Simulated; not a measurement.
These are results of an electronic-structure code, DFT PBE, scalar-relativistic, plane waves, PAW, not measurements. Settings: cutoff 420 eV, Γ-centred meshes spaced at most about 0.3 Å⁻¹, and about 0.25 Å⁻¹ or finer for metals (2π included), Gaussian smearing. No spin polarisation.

These are static total energies at zero pressure.

Compare these two cells of Mg3CdS2, each relaxed at this level.

A.

Space group R3m:H (No. 160). a = 3.621 Å, b = 3.621 Å, c = 32.377 Å, α = 90.00°, β = 90.00°, γ = 120.00°
```tsv
atom	site	symmetry	x	y	z
Mg	3a	3m	0.3333	0.6667	0.1836
Mg	3a	3m	0.6667	0.3333	0.2791
Mg	3a	3m	0.3333	0.6667	0.0403
Cd	3a	3m	0.0000	0.0000	0.1104
S	3a	3m	0.0000	0.0000	0.2314
S	3a	3m	0.3333	0.6667	0.3261
```

B.

Space group P-3m1 (No. 164). a = 3.626 Å, b = 3.626 Å, c = 10.766 Å, α = 90.00°, β = 90.00°, γ = 120.00°
```csv
atom,site,symmetry,x,y,z
Mg,1b,-3m.,0.0000,0.0000,0.5000
Mg,2d,3m.,0.3333,0.6667,0.2157
Cd,1a,-3m.,0.0000,0.0000,0.0000
S,2d,3m.,0.3333,0.6667,0.6420
```

Question: Which is lower in energy, and by how much?

Answer: B is lower, by 18 meV/atom. A has space group R3m (No. 160), 20.4 Å³/atom and no gap on its mesh; B has space group P-3m1 (No. 164), 20.4 Å³/atom and no gap. Counting S atoms around Cd and Mg (those within 1.25 times the shortest such distance or 1.15 times the sum of covalent radii, 1.27 where that leaves under three; a plus sign parts nearer from farther groups; the shortest distance is added where it exceeds 1.18 times the sum of covalent radii; a slash parts the counts of unlike sites), A has Mg 3/6, Cd 1+3 from 3.9 Å and B has Mg 3/6, Cd 6 from 4.4 Å. In A, around Mg on its first site lie 3 S at 2.60 Å, 3 Cd at 3.16 Å and 9 Mg at 3.62–3.73 Å; Cd has 6 Mg at 3.08–3.16 Å and 6 Cd at 3.62 Å; around S on its first site lie 6 Mg at 2.60 Å; 3 more sites not described. In B, Mg on a site of symmetry -3m has 6 S at 2.59 Å and 12 Mg at 3.63–3.71 Å; Cd has 6 Mg at 3.13 Å and 6 Cd at 3.63 Å; S has 6 Mg at 2.59 Å; 1 more site not described. Origin: A, invented, then shaken at random and relaxed again; B, invented.

The k mesh leaves some 4 meV/atom of noise in the energy of each metallic cell. Cells relaxed within their symmetry can be saddle points.
